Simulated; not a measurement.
# Ge2RuW4: a first pass over candidate cells

Level of theory: DFT PBE, scalar-relativistic, plane waves, PAW. Each cell gets a short relaxation within its symmetry: 420 eV, a coarse mesh through Γ, smearing of 0.2 eV, at most 16 steps to 0.08 eV/Å and 0.8 GPa. No spin polarisation. Energies are free energies per atom, good to about 0.1 eV/atom between metallic cells, end volumes are rough, and groups of ends are read at 0.1 Å.

The candidates are structure types from databases with the species swapped, cells proposed by chemical analogy and random cells on Wyckoff sites, with guessed sizes.

```
 #                   made from                       sites  V start (Å³/atom)
 1       random sites (P6/mmm)      Ge 2c; Ru 1b; W 2d, 2e               18.8
 2  proposed by analogy (R-3m)      Ge 6c; Ru 3a; W 6c, 6c               16.5
 3       BaNi2P4 cell (I4/mmm)          Ge 4d; Ru 2a; W 8j               15.5
 4       random sites (P6/mmm)          Ge 2c; Ru 1a; W 4h               16.6
 5       random sites (P4/mmm)      Ge 1c, 1a; Ru 1d; W 4l               19.2
 6  proposed by analogy (Cmmm)      Ge 4e; Ru 2b; W 4k, 4j               16.5
 7       random sites (P4/mmm)  Ge 2g; Ru 1c; W 2e, 1b, 1d               19.0
 8       random sites (I4/mmm)          Ge 4d; Ru 2b; W 8j               21.1
 9       random sites (P6/mmm)          Ge 2e; Ru 1a; W 4h               16.7
10        random sites (F-43m)     Ge 4b, 4d; Ru 4a; W 16e               18.5
11       random sites (P6/mmm)          Ge 2d; Ru 1a; W 4h               19.0
12       Ce2CdSb4 cell (P-4m2)  Ge 2g; Ru 1c; W 2g, 1b, 1a               17.4
13       random sites (P6/mmm)      Ge 2d; Ru 1a; W 3f, 1b               20.7
14       Na2H4Pt cell (I4/mmm)          Ge 4d; Ru 2a; W 8h               17.6
15         random sites (P4mm)      Ge 1b, 1a; Ru 1a; W 4d               17.0
16        random sites (F-43m)     Ge 4c, 4d; Ru 4a; W 16e               19.3
17        random sites (F-43m)     Ge 4c, 4d; Ru 4b; W 16e               18.8
18       random sites (P6/mmm)      Ge 2e; Ru 1a; W 3g, 1b               17.0
19         random sites (P4mm)      Ge 1b, 1a; Ru 1b; W 4e               18.7
```

Task: Which candidates end lowest after the short relaxation, and how do the others rank?

Result: The lowest end has space group R-3m (No. 166) and 15.3 Å³/atom; only candidate 2 reaches it. The lowest start before relaxing, candidate 2, is that one.

| # | E start (eV/atom) | E end (eV/atom) | end group | V end (Å³/atom) | finished | same end as |
| --- | --- | --- | --- | --- | --- | --- |
| 2 | 0.07 | 0.00 | R-3m | 15.3 | yes | - |
| 12 | 0.68 | 0.11 | P-4m2 | 16.6 | yes | - |
| 6 | 0.21 | 0.11 | Cmmm | 15.3 | yes | - |
| 14 | 4.50 | 0.46 | I4/mmm | 16.3 | yes | - |
| 9 | 3.68 | 0.49 | P6/mmm | 19.7 | stopped early | - |
| 13 | 1.22 | 0.67 | P6/mmm | 16.8 | yes | - |
| 11 | 1.83 | 0.87 | P6/mmm | 19.5 | yes | - |
| 4 | 4.19 | 1.05 | P6/mmm | 19.1 | yes | - |
| 15 | 8.28 | 1.13 | P4mm | 23.7 | yes | - |
| 1 | 2.24 | 1.14 | P6/mmm | 18.5 | yes | - |
| 3 | 3.78 | 1.42 | I4/mmm | 21.9 | yes | - |
| 19 | 9.78 | 1.48 | P4/mmm | 22.2 | stopped early | - |
| 18 | 8.12 | 1.89 | P6/mmm | 33.8 | yes | - |
| 8 | 4.80 | 2.10 | I4/mmm | 32.6 | yes | - |
| 16 | 3.22 | 2.19 | F-43m | 24.9 | yes | - |
| 17 | 3.27 | 2.19 | F-43m | 24.9 | yes | 16 |
| 10 | 3.39 | 2.19 | F-43m | 25.0 | yes | - |
| 7 | 7.16 | 2.22 | P4/mmm | 24.9 | yes | - |
| 5 | 7.78 | 3.09 | P4/mmm | 30.8 | yes | - |

Energies count from the lowest end; groups are read at 0.1 Å. Cells stopped early, at the step cap or the time limit, are upper bounds. Ends are matched loosely, so a merged end can be a slightly distorted copy, and ends listed apart can be strained forms of one structure.

These runs have no spin–orbit coupling, which can matter for W. The runs shown took about 25 CPU minutes on Intel(R) Xeon(R) Processor @ 2.70GHz, a shared host. Some types were kept out of the candidates beforehand, so the set may lack a known form.
